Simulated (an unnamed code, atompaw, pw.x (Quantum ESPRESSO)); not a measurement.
**Equation-of-state test of one PAW (atompaw) potential (C)**

| Quantity | Value |
| --- | --- |
| Element | C |
| Generator | atompaw 4.2.0.5 |
| Type | PAW |
| Functional | PBE |
| Relativity | scalar-relativistic |
| Frozen core | [He] |
| Valence charge | 4 |
| Reference configuration | 2s2 2p2 |
| Partial waves | 2s (bound); 2s channel at 2.55 Ry; 2p (bound); 2p channel at 1.55 Ry; 3d channel at 0.45 Ry |
| Local potential | bessel scheme, radius 1.20 bohr |
| Core correction | smooth core density matched at 1.50 bohr |
| Augmentation charge | sinc compensation charge, radius 1.40 bohr; PAW radius 1.55 bohr; waves and projectors: bloechl |

Crystal test: sc C in pw.x 7.5, no spin, 18³ k-points, Fermi–Dirac smearing 0.01 Ry, cutoffs 45/450 Ry. The reference is all-electron LAPW (unnamed code) with the same functional, mesh and smearing; V0 and B0 come from Birch–Murnaghan fits to the pressures at five volumes. Errors are pseudo minus all-electron; Δ is the rms difference of the E(V) curves that follow from these fits, minima aligned, over ±6 % about the mean V0. Mesh and smearing are coarse, so the numbers serve the comparison and aren't converged zero-temperature values; the lattice is a test structure that the element need not adopt.

```tsv
V (Å³/atom)	P all-electron (GPa)	P pseudo (GPa)
5.160	31.71	47.28
5.296	20.87	35.32
5.432	11.16	24.59
5.568	2.49	14.99
5.704	-5.20	6.44
```

All-electron: a0 = 1.777 Å (V0 = 5.61 Å³/atom), B0 = 325.5 GPa.

Pseudopotential: mean pressure error (GPa): +13.52. The pressure does not cross zero within the volumes sampled, so no fit is given. This is a poor potential for the solid.

Q: At the middle volume, how do free energy and pressure move when the wave cutoff is lowered (ecutrho held at 450 Ry)?

A:

```tsv
cutoff (Ry)	shift of F (meV/atom)	shift of P (GPa)
20	+398.1	-22.66
27	+120.1	-5.41
36	+25.5	+0.59
```

The run at the middle volume (220 k-points, 7 iterations) took about 7.1 s on one core of a shared host (Intel(R) Xeon(R) Platinum 8488C, 96 threads, 372 GiB, load 65).
